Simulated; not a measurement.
Calculated with an electronic-structure code: Ba2CoWO6, single run

Input:

```yaml
crystal:
  lattice:
    - [-2.854691, 2.854691, 4.030497]
    - [2.854691, -2.854691, 4.030497]
    - [2.854691, 2.854691, -4.030497]
  atoms:
    - { symbol: W, position: [0.0, 0.0, 0.0] }
    - { symbol: Co, position: [0.5, 0.5, 0.0] }
    - { symbol: Ba, position: [0.75, 0.25, 0.5] }
    - { symbol: Ba, position: [0.25, 0.75, 0.5] }
    - { symbol: O, position: [0.24, 0.238, 0.478] }
    - { symbol: O, position: [0.238, 0.76, 0.998] }
    - { symbol: O, position: [0.76, 0.762, 0.522] }
    - { symbol: O, position: [0.762, 0.24, 0.002] }
    - { symbol: O, position: [0.236, 0.236, 0.0] }
    - { symbol: O, position: [0.764, 0.764, 0.0] }
  symmetry: { tolerance: 0.0003 }
kpoints:
  mp_grid: { grid: [5, 5, 5], shift: [0, 0, 0] }
magnetization:
  spin_polarized: false
scf:
  occupations: { method: fermi_dirac }
  convergence: { dr2_threshold: 1.0e-11 }
hamiltonian:
  pseudopotentials: { kind: paw }
  xc: pbe
  hubbard: { sites: [{ species: Co, l: d, u_eff: 8.0 }], double_counting: fll }
total_charge: -2
basis:
  ecutwfc: 420
output:
  forces: true
  stress: true
  eigenvalues: true
```

Launch command:

```bash
dft run input.yaml --threads 1 --pin off --max-ram 2560MiB --backend cpu --events-out ev --progress --plain --runs-dir out
```

Origin of the cell: a known structure type with other elements, at an estimated volume, so it need not be a known compound.

The smearing width isn't typed, so it takes its default of 0.1 eV.

Output (shortened):

```
SCF iter   1: F=—  HF=-30798.565909 eV  Δρ=1.74e-1  dr2=6.53e1
SCF iter   2: F=—  HF=-30796.358789 eV  Δρ=3.45e-1  dr2=1.22e2  defer=39
SCF iter   3: F=—  HF=-30790.489717 eV  Δρ=5.81e-2  dr2=1.23e1
SCF iter   4: F=—  HF=-30790.034765 eV  Δρ=1.91e-1  dr2=4.16e1  recentre
SCF iter   5: F=—  HF=-30789.622165 eV  Δρ=8.91e-2  dr2=8.20e0
SCF iter   6: F=—  HF=-30789.856258 eV  Δρ=5.68e-2  dr2=2.62e0
SCF iter   7: F=—  HF=-30791.045268 eV  Δρ=2.63e-2  dr2=1.90e0
SCF iter   8: F=—  HF=-30789.813227 eV  Δρ=4.92e-2  dr2=1.48e0  defer=2
SCF iter   9: F=—  HF=-30790.477422 eV  Δρ=2.58e-2  dr2=2.83e-1  defer=10
SCF iter  10: F=—  HF=-30790.759937 eV  Δρ=9.04e-3  dr2=1.09e-1  defer=21
[… 8 lines left out …]
SCF iter  19: F=—  HF=-30790.760688 eV  Δρ=2.46e-5  dr2=1.24e-6  defer=15
SCF iter  20: F=—  HF=-30790.760688 eV  Δρ=6.81e-6  dr2=6.45e-8  defer=15
SCF iter  21: F=—  HF=-30790.760688 eV  Δρ=3.79e-6  dr2=1.36e-8  defer=15
SCF iter  22: F=—  HF=-30790.760688 eV  Δρ=1.99e-6  dr2=3.58e-9  defer=15
SCF iter  23: F=—  HF=-30790.760688 eV  Δρ=1.79e-6  dr2=2.43e-9  defer=15
SCF iter  24: F=—  HF=-30790.760688 eV  Δρ=1.03e-6  dr2=9.85e-10  defer=15
SCF iter  25: F=—  HF=-30790.760688 eV  Δρ=5.52e-7  dr2=2.59e-10  defer=15
SCF iter  26: F=—  HF=-30790.760688 eV  Δρ=2.38e-7  dr2=6.32e-11  defer=15
SCF iter  27: F=—  HF=-30790.760688 eV  Δρ=1.50e-7  dr2=2.31e-11  defer=15
SCF iter  28: F=-30790.760688 eV  HF=-30790.760688 eV  Δρ=6.31e-8  dr2=4.68e-12
SCF 1 converged in 28 iterations: F = -30790.760688 eV  dr2 = 4.68e-12
SCF converged after 28 iterations
Free energy (F): -30790.760688 eV
Harris-Foulkes:  -30790.760688 eV  (|F-HF|=7.28e-12)
Internal energy: -30790.575278 eV  (E = F + TS)
E sigma→0 (E₀):  -30790.667983 eV
Entropy (-TS):   -0.185410 eV (-18.541 meV/atom)
Fermi energy:    14.678442 eV
--- Per-component energies (eV) ---
  E_band       = -410.966073
  E_kinetic    = 2338.829898
  E_local      = -7566.109222  (includes V_loc(G=0)·N_el)
  E_nonlocal   = 891.205280
  E_hartree    = 3097.688994
  E_xc         = -1227.649732
  E_vxc        = -1309.983010  (∫ρ·V_xc dr)
  E_hubbard    = 1.288789  (on-site DFT+U / exact-exchange correction)
  E_vhub       = -29.266340  (the Hubbard potential's part of the band-sum identity)
  E_paw        = -21498.050560  (= ΣΔE_a)
  E_vpaw       = -931.035391  (= ΣTr[D̂ρ^β])
  E_aug_tail   = 0.014858  (compensation charges beyond the density's cutoff)
  E_ewald      = -6827.793582
  E_smearing   = -0.185410  (= −TS)
  E_deformation_potential = -42.500109  (in the stress; not in F)
  Σ components = -30790.760688   (vs F -30790.760688, Δ=0.00e0)
--- Forces (eV/Å), atoms counted from 1 ---
  atom   1  W     -0.000000     0.000000     0.000000
  atom   2  Co    -0.000000    -0.000000     0.000000
  atom   3  Ba     0.000000     0.000000     0.000000
  atom   4  Ba     0.000000     0.000000     0.000000
  atom   5  O      0.774050     0.785731     0.000000
  atom   6  O     -0.785731     0.774050     0.000000
  atom   7  O     -0.774050    -0.785731     0.000000
  atom   8  O      0.785731    -0.774050    -0.000000
  atom   9  O      0.000000     0.000000    -0.121253
  atom  10  O      0.000000     0.000000     0.121253
  max |Σ_I F_I| component: 2.22e-16 eV/Å
--- Stress (GPa, compression-positive) ---
       -3.119826       0.000000       0.000000
       -0.000000      -3.119826       0.000000
        0.000000      -0.000000       6.825391
  P = ⅓ Tr σ = 0.1952 GPa (1.952 kbar)
Occupation matrices written to <dir>
```

Caveats: charged cell with a uniform background, whose pressure depends on convention; no spin polarisation, so a magnetic state may lie lower; no spin-orbit coupling, though heavy elements are present; the k mesh is coarse if the cell is a metal.

The run took 66 s on 1 thread of Arm Neoverse N1, with other jobs on the host, peak memory 0.6 GiB, from the program's own first density.
